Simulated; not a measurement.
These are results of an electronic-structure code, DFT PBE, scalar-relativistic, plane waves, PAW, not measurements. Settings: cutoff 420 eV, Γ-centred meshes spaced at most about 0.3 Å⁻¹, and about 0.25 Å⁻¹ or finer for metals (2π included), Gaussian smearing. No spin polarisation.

All energies are static (0 K, no zero-point motion).

Task: Order these relaxed structures of Be₃AgRh₄ by energy, lowest first, with the energy over the lowest of them.
A.

```
CELL_PARAMETERS angstrom
2.75359 0.00000 0.00000
-1.37679 2.38467 0.00000
0.00000 0.00000 15.13391
ATOMIC_POSITIONS crystal
Be 0.66667 0.33333 0.50000
Be 0.33333 0.66667 0.27126
Be 0.33333 0.66667 0.72874
Ag 0.66667 0.33333 0.00000
Rh 0.00000 0.00000 0.16099
Rh 0.00000 0.00000 0.61360
Rh 0.00000 0.00000 0.38640
Rh 0.00000 0.00000 0.83901
```

B.

```
CELL_PARAMETERS angstrom
-2.91423 2.91423 2.91423
2.91423 -2.91423 2.91423
2.91423 2.91423 -2.91423
ATOMIC_POSITIONS crystal
Be 0.00000 0.50000 0.50000
Be 0.50000 0.00000 0.50000
Be 0.50000 0.50000 0.00000
Ag 0.00000 0.00000 0.00000
Rh 0.50000 0.50000 0.50000
Rh 0.50000 0.00000 0.00000
Rh 0.00000 0.00000 0.50000
Rh 0.00000 0.50000 0.00000
```

Result: A (0 meV/atom), B (134 meV/atom). Forms: A P-6m2; B Im-3m. Counting all near atoms (those within 1.25 times the shortest distance at each site; a plus sign parts nearer from farther groups; a slash parts the counts of unlike sites): A has Be 6+6, Ag 12, Rh 3+6/6+6; B has Be 8+6, Ag 8+6, Rh 8+6. Both come from invented guesses.

Cells relaxed within their symmetry can be saddle points. Some structure types and database cells were kept out of the candidates from the start, so a known form may be missing.
